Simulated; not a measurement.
Level of theory: DFT PBE, scalar-relativistic, plane waves, PAW. All cells share a 420 eV cutoff and Γ-centred k meshes spaced at most about 0.3 Å⁻¹ (about 0.25 or finer for metals, 2π included). No spin polarisation.

Temperature and zero-point effects are left out.

Task: Order these relaxed structures of Si2I by energy, lowest first, with the energy over the lowest of them.
A.

```
Si I
1.0
     3.93499    0.00000    0.00000
    -1.96750    3.40780    0.00000
     0.00000    0.00000    5.33195
Si I
2 1
Direct
  0.33333 0.66667 0.43100
  0.66667 0.33333 0.56900
  0.00000 0.00000 0.00000
```

B.

```
Si I
1.0
     3.62316    0.00000    0.00000
     0.00000    3.62316    0.00000
     0.00000    0.00000   11.68722
Si I
4 2
Direct
  0.50000 0.00000 0.90883
  0.00000 0.50000 0.09117
  0.50000 0.00000 0.12209
  0.00000 0.50000 0.87791
  0.50000 0.00000 0.34117
  0.00000 0.50000 0.65883
```

C.

```
Si I
1.0
     0.00000    3.99815    3.99815
     3.99815    0.00000    3.99815
     3.99815    3.99815    0.00000
Si I
4 2
Direct
  0.62500 0.62500 0.12500
  0.62500 0.12500 0.62500
  0.62500 0.62500 0.62500
  0.12500 0.62500 0.62500
  0.25000 0.25000 0.25000
  0.00000 0.00000 0.00000
```

Result: B (0 meV/atom), A (42 meV/atom), C (503 meV/atom). Forms: B P4/nmm; A P-3m1; C Fd-3m. Counting I atoms around Si (those within 1.25 times the shortest such distance or 1.15 times the sum of covalent radii, 1.27 where that leaves under three; a plus sign parts nearer from farther groups; the shortest distance is added where it exceeds 1.18 times the sum of covalent radii; a slash parts the counts of unlike sites): B has Si 1/4 from 3.9 Å; A has Si 3+3 from 3.2 Å; C has Si 6 from 3.3 Å. B holds Si–Si nets (shortest 2.49 Å); A holds Si–Si nets (shortest 2.39 Å) (bonds between like non-metal atoms; other contacts aren't counted). All come from invented guesses. Even the lowest of the cells shown lies +0.31 eV/atom against the elements.

No dispersion correction is applied, so the spacing and binding between layers, chains or molecules are poorly described (P4/nmm), and this can change margins and order among such cells. These runs have no spin–orbit coupling, which can matter for I. In P-3m1 an odd number of electrons in the primitive cell allows no gap without spin; a larger cell or a magnetic state could open one. Cells relaxed within their symmetry can be saddle points. Some candidate types were left out of the draw beforehand, so a known form may be missing.
